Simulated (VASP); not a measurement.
## CrN under changes of volume

One of the cells (9.031 Å³/atom); the others are scaled copies at fixed shape and fractional positions:

```
Cr N
1.0
     2.62374    0.00000    0.00000
     0.00000    2.62374    0.00000
     0.00000    0.00000    2.62374
Cr N
1 1
Direct
  0.00000 0.00000 0.00000
  0.50000 0.50000 0.50000
```

The cell comes from a database or a generator and needn't be the stable form of this composition.

* Program: VASP 6.6.1
* Functional: PBE
* Potentials or basis: VASP PAW PBE potentials, release 64 (Cr_pv, N)
* Cutoff: 520 eV
* k mesh: 10 × 10 × 10
* Occupations: fermi-dirac, width 0.05 eV
* Spin: collinear spin, ferromagnetic start
* Starting moments: [3.0, 0.0] μB

| volume (Å³/atom) | energy over the lowest point (meV/atom) | pressure (GPa) | moment (μB per cell) |
| --- | --- | --- | --- |
| 8.323 | 0.00 | -14.1 | 1.01 |
| 8.500 | ? | ? | ? |
| 8.677 | 41.48 | -23.3 | 1.06 |
| 9.031 | 100.78 | -30.2 | 1.11 |
| 9.208 | 135.66 | -33.1 | 1.14 |
| 9.385 | 173.53 | -35.8 | 1.15 |

**Question.** What does the run at 8.500 Å³/atom give?

**Answer.** Energy over the lowest point 18.16 meV/atom; pressure -19.0 GPa; moment 1.03 μB per cell.

Worked out: A Birch-Murnaghan fit of order 3 (a polynomial in V^(-2/3)) to the other rows has no minimum within the range. It gives 18.21 meV/atom at 8.500 Å³/atom, against the run's 18.16, and -dE/dV = -18.9 GPa, against -19.0. A straight line through the other rows of the moment, of slope 0.137 μB per Å³/atom, gives 1.04 μB, against the run's 1.03.

Energies are extrapolated to zero smearing.

Caveats: a cell with one magnetic atom can't hold antiferromagnetic order, which such compounds often take; the cell as given lies far from equilibrium (some runs).

Timing: 4 timed runs behind this (PBE equation of state; inputs of 2 atoms) needed 14 to 15 s of wall time each, on one MPI rank of Intel Xeon 6975P-C (Granite Rapids). Launch command: `mpirun -np 1 vasp_std > vasp.out`. The hosts were shared with other jobs, which can slow a run.
